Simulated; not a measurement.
**Mn: reading a single point**

```
Mn
1.0
     2.61346   -0.02742   -0.01586
    -1.33048    2.27522    0.00153
    -0.02945   -0.01372    4.79562
Mn
2
Cartesian
  -0.0825 1.4322 1.3542
  1.4680 0.6461 3.6893
```

Single point with PBE, no spin polarisation. Cutoff 420 eV, PAW datasets, 8×8×4 (shifted by 0, 0.5, 0 steps) k mesh, fermi-dirac filling (width 0.1 eV).

(1) Is the cell too large or too small?

(2) What happens at the Fermi level?

(3) Where is the largest force?

(4) Describe some of the short contacts.

Origin: a cell with some sites substituted, so it need not be a known compound. Caveats: no spin polarisation, so a magnetic state may lie lower; the k mesh is coarse if the cell is a metal; atoms or cell far from equilibrium.

## Answers

(1) The pressure is -38.5 GPa (compression positive), so with the atoms held at these fractions the cell would first shrink. The principal stresses -49.1, -35.3, -31.2 GPa differ, so its shape would change too.

(2) It is a metal, with about 4.8 states/eV a cell as the mean within 0.25 eV of the Fermi level, mostly Mn d (96 %).

(3) The largest is on Mn1 (and as large on other atoms): 0.32 eV/Å, components (0.27, -0.03, 0.17). It makes 109° with the line to a nearest neighbour, Mn1 at 2.59 Å.

(4) Mn–Mn at 2.59 Å: least valence density 0.31 e/Å³ and ELF 0.33 there. These are pseudo-fields; inside the PAW spheres they differ from the all-electron ones.

Cost: the run behind this (2 atoms in its input) took 20 s on 2 threads (processor not recorded). The program was a development build.
